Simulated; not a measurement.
The calculation used DFT PBE, scalar-relativistic, plane waves, PAW. Cutoff 420 eV, Γ-centred meshes of about 0.25 Å⁻¹ or finer for metals and 0.3 Å⁻¹ for insulators (2π included), Gaussian smearing. No spin polarisation.

These relaxed cells of ScAl₃N₄ all derive from the wurtzite structure, more or less distorted, and differ in how Sc and Al are arranged on its sites.

Cell 1.

```
CELL_PARAMETERS angstrom
6.48494 0.00000 0.00000
-3.24247 5.61612 0.00000
0.00000 0.00000 5.06974
ATOMIC_POSITIONS crystal
Sc 0.66667 0.33333 0.98623
Sc 0.33333 0.66667 0.48623
Al 0.83758 0.67516 0.49910
Al 0.83758 0.16242 0.49910
Al 0.32484 0.16242 0.49910
Al 0.67516 0.83758 0.99910
Al 0.16242 0.83758 0.99910
Al 0.16242 0.32484 0.99910
N 0.84328 0.68656 0.87470
N 0.84328 0.15672 0.87470
N 0.66667 0.33333 0.41238
N 0.31344 0.15672 0.87470
N 0.68656 0.84328 0.37470
N 0.15672 0.84328 0.37470
N 0.33333 0.66667 0.91238
N 0.15672 0.31344 0.37470
```

Cell 2.

```
CELL_PARAMETERS angstrom
6.48316 0.00000 0.00000
0.00000 5.60991 0.00000
0.00000 0.00000 5.06468
ATOMIC_POSITIONS crystal
Sc 0.00000 0.83657 0.99082
Sc 0.50000 0.16343 0.49083
Al 0.00000 0.17878 0.50489
Al 0.50000 0.82122 0.00489
Al 0.25029 0.33778 0.00451
Al 0.75029 0.66222 0.50451
Al 0.24971 0.66222 0.50451
Al 0.74971 0.33778 0.00451
N 0.00000 0.19564 0.88131
N 0.00000 0.84138 0.41864
N 0.23414 0.34399 0.38015
N 0.76587 0.34399 0.38015
N 0.50000 0.80436 0.38131
N 0.50000 0.15862 0.91865
N 0.73413 0.65601 0.88015
N 0.26587 0.65601 0.88015
```

Cell 3.

```
CELL_PARAMETERS angstrom
5.82295 -1.61306 0.00000
5.82295 1.61306 0.00000
-2.72090 0.00000 4.92847
ATOMIC_POSITIONS crystal
Sc 0.25504 0.25504 0.92489
Al 0.75052 0.75052 0.41401
Al 0.49589 0.49589 0.82517
Al 0.00352 0.00352 0.34012
N 0.05036 0.05036 0.71970
N 0.55678 0.55678 0.22003
N 0.81812 0.81812 0.17188
N 0.30772 0.30772 0.62212
```

**Question.** Which ordering is lowest in energy, and how far above it lie the others?

**Answer.** Cell 2 (Pmn2_1) is lowest; cell 1 (P6_3mc) lies 13 meV/atom higher and cell 3 (Cm) lies 38 meV/atom higher. Cell 2, 11.5 Å³/atom, gap 3.68 eV on its mesh: Sc has 4 N at 2.08–2.17 Å, 1 N at 2.90 Å and 12 Al at 3.11–3.25 Å; Al on a site of symmetry m has 4 N at 1.89–1.94 Å, 4 Sc at 3.12–3.24 Å, 8 Al at 3.14–3.32 Å and 1 N at 3.16 Å; Al on a site of symmetry 1 is surrounded by 4 N at 1.90–1.95 Å, 4 Sc at 3.11–3.25 Å, 7 Al at 3.12–3.25 Å and 1 N at 3.16 Å; around N on a site of symmetry m lie 3 Al at 1.91 Å and 1 Sc at 2.09 Å; 2 more sites not described. Cell 1, 11.5 Å³/atom, gap 3.69 eV on its mesh: Sc has 4 N at 2.06–2.16 Å, 1 N at 2.91 Å and 12 Al at 3.13–3.24 Å; Al has 4 N at 1.90–1.97 Å, 6 Al at 3.12–3.16 Å, 4 Sc at 3.13–3.24 Å and 1 N at 3.17 Å; around N on a site of symmetry m lie 3 Al at 1.90–1.91 Å and 1 Sc at 2.06 Å; N on a site of symmetry 3m is surrounded by 3 Al at 1.97 Å and 1 Sc at 2.16 Å. Cell 3, 11.6 Å³/atom, gap 3.58 eV on its mesh: Sc has 4 N at 2.02–2.09 Å, 1 N at 3.08 Å, 10 Al at 3.12–3.28 Å and 2 Sc at 3.23 Å; around Al on its first site lie 4 N at 1.87–1.98 Å; around Al on its second site lie 4 N at 1.92–1.98 Å, 3 Sc at 3.12–3.22 Å, 9 Al at 3.12–3.28 Å and 1 N at 3.29 Å; N on its first site has 3 Al at 1.93 Å and 1 Sc at 2.09 Å; 4 more sites not described.

Kohn–Sham gaps at this level usually fall short of measured ones. With atoms moved at random, cell 1 and cell 2 came back. Cell 3 had no clear such test and can be a saddle point. Other orderings may lie lower. Some structure types and database cells were kept out of the candidates from the start, so a known form may be missing.

The ordering energies follow how evenly Sc is shared among the nitrogens. In cells 1 and 2 every N binds one Sc and three Al, whereas in cell 3 neighbouring Sc atoms share an N, leaving another N with Al alone. Since both cations are trivalent, formal charge balance doesn't distinguish these arrangements. The penalty in cell 3 therefore probably comes mainly from size mismatch: the larger Sc crowds some nitrogens and leaves others underfilled, in keeping with the wide Al–N range of 1.87–1.98 Å. Cells 1 and 2 have the same nearest-neighbour pattern, so the 13 meV/atom between them must arise from how the tetrahedra are linked and relax, with cell 2 distorting its Al–N bonds slightly less.

Sc remains essentially four-coordinate in all three cells, the fifth N being too distant for a normal bond, although Sc favours octahedral coordination in rock-salt ScN. The ordering energies therefore don't establish stability against separation into wurtzite AlN and rock-salt ScN.

Wall-clock times, where recorded: PBE cell relaxation (3 runs, 8 to 16 atoms), 38 to 71 s each on one thread; PBE phonon run, 4.6 min on 3 threads. They ran on Intel Xeon 6975P-C (Granite Rapids). Launch command of the longest: `dft run input.yaml --threads 3 --pin off --max-ram 7680MiB --backend cpu --events-out ev --progress --plain --runs-dir out`. The times give a sense of scale, and aren't a controlled comparison. The hosts were shared, so the times are rough. The program was a development build.
